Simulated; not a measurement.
Computed with an electronic-structure code, DFT PBE, scalar-relativistic, plane waves, PAW. Cutoff 420 eV, Γ-centred meshes of about 0.25 Å⁻¹ or finer for metals and 0.3 Å⁻¹ for insulators (2π included), Gaussian smearing. No spin polarisation.

Temperature and zero-point effects are left out.

Two forms of Al3BN2 were relaxed alike.

1.

```
Al B N
1.0
     3.10271    0.00000    0.00000
    -1.55136    2.68703    0.00000
     0.00000    0.00000    8.52513
Al B N
3 1 2
Cartesian
  1.5514 0.8957 5.7627
  0.0000 0.0000 8.3233
  0.0000 1.7914 3.2152
  0.0000 0.0000 1.9390
  1.5514 0.8957 7.6355
  0.0000 1.7914 5.0936
```

2.

```
Al B N
1.0
    -1.52046    1.52046    7.69843
     1.52046   -1.52046    7.69843
     1.52046    1.52046   -7.69843
Al B N
3 1 2
Direct
  0.75000 0.25000 0.50000
  0.10292 0.60292 0.50000
  0.39708 0.89708 0.50000
  0.00000 0.00000 0.00000
  0.67694 0.67694 0.00000
  0.32306 0.32306 0.00000
```

Question: Which is lower in energy, and by how much?

Answer: Cell 2 is lower, by 41 meV/atom. Cell 1 has space group P3m1 (No. 156), 11.8 Å³/atom and no gap on its mesh; cell 2 has space group I-4m2 (No. 119), 11.9 Å³/atom and no gap. Counting B or N atoms around Al (for each partner element, those within 1.25 times its shortest distance or 1.15 times the sum of covalent radii, where it is the nearest in units of that sum or under 1.3), cell 1 and cell 2 both have Al 4. Both come from trial cells of a structure search.

A magnetic state wasn't ruled out in cells without spin, among them P3m1. Trial moments fell under 0.15 μB along the way in P3m1 and I-4m2; another start might hold them. With atoms moved at random, cell 2 went lower on a coarse mesh, which no converged run confirmed. Other cells relaxed within their symmetry can be saddle points.

Wall-clock times, where recorded: PBE single point (4 runs, 6 atoms), 15 to 47 s each on one thread; PBE cell relaxation (2 runs, 6 atoms), 61 s to 3.3 min each on one thread; PBE phonon run, 15 min on 3 threads. They ran on Intel Xeon at 2.5 GHz (Skylake/Cascade Lake). Launch command of the longest: `dft run input.yaml --threads 3 --pin off --max-ram 7680MiB --backend cpu --events-out ev --progress --plain --runs-dir out`. This isn't a like-for-like benchmark. The hosts were shared, so the times are rough. The program was a development build.
